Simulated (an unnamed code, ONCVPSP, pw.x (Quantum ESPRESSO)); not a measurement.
# Equation-of-state test of one ONCV potential (Cu (Z = 29))

ONCVPSP 4.0.1.1 (patched build) input, shortened (lines: element, Z, core and valence counts, functional; n l f; lmax; l rc ep ncon nbas qcut; lloc lpopt rc5 dvloc0; l nproj debl; icmod fcfact rcfact), PBEsol, scalar-relativistic:

```
  Cu 29.00    5    2  -116133      upf
    1    0    2.00
    2    0    2.00
    2    1    6.00
    3    0    2.00
    3    1    6.00
    3    2   10.00
    4    0    1.00
    2
    0    3.00    0.00    4    7    3.30
    1    2.74    0.03    5   10    3.80
    2    1.88    0.00    3    7   10.40
    4    1    1.40   -1.00
    0    3    0.90
    1    1    3.20
    2    2    1.00
    0    0.00    0.00
```

In the p channel the program set the typed energies aside and used 0.050 Ha.

Atomic tests: cutoffs needed: 37 Ha and 43 Ha (the cutoffs (Ha) at which the residual kinetic energy of the hardest occupied pseudo-wave falls to 1 and 0.1 mHa per electron); ghost test: no bound ghost flagged; GHOST(+) flagged for s at 121.6 eV; configuration tests: 2 of 4 tests not solved or not reliable.

Crystal test: fcc Cu in pw.x 7.5, no spin, 16³ k-points, Fermi–Dirac smearing 0.01 Ry, cutoffs 100/400 Ry. The reference is all-electron LAPW (unnamed code) with the same functional, mesh and smearing; V0 and B0 come from Birch–Murnaghan fits to the pressures at five volumes. Errors are pseudo minus all-electron; Δ is the rms difference of the E(V) curves that follow from these fits, minima aligned, over ±6 % about the mean V0. Mesh and smearing are coarse, so the numbers serve the comparison and aren't converged zero-temperature values; the lattice is a test structure that the element need not adopt.

```
V (Å³/atom)  P all-electron (GPa)  P pseudo (GPa)
     10.789                  9.10           13.13
     11.073                  3.92            9.75
     11.357                 -0.53            6.44
     11.641                 -4.36            2.77
     11.925                 -7.66           -1.24
```

All-electron: a0 = 3.564 Å (V0 = 11.32 Å³/atom), B0 = 167.7 GPa.

Pseudopotential: mean pressure error (GPa): +6.07; a0 (Å): 3.618; a0 error (%): +1.50; B0 error (%): -3.7; Δ (meV/atom): 16.7. The largest radius (3.00 bohr) exceeds half the bond length (2.38 bohr), so the spheres overlap, which is one possible source of error among others. This is a poor potential for the solid. Atomic configuration tests: 2 of 4 tests not solved or not reliable.

Q: At the middle volume, how do free energy and pressure move when the wave cutoff is lowered (ecutrho kept at four times it)?

A:

```csv
cutoff (Ry),shift of F (meV/atom),shift of P (GPa)
45,+29325.3,-1438.18
60,+3743.2,-338.51
80,+83.6,-14.11
```

The run at the middle volume (145 k-points, 8 iterations) took about 12 s on one core of a shared host (AMD EPYC 9R45 96-Core Processor, 96 threads, 376 GiB, load 34).
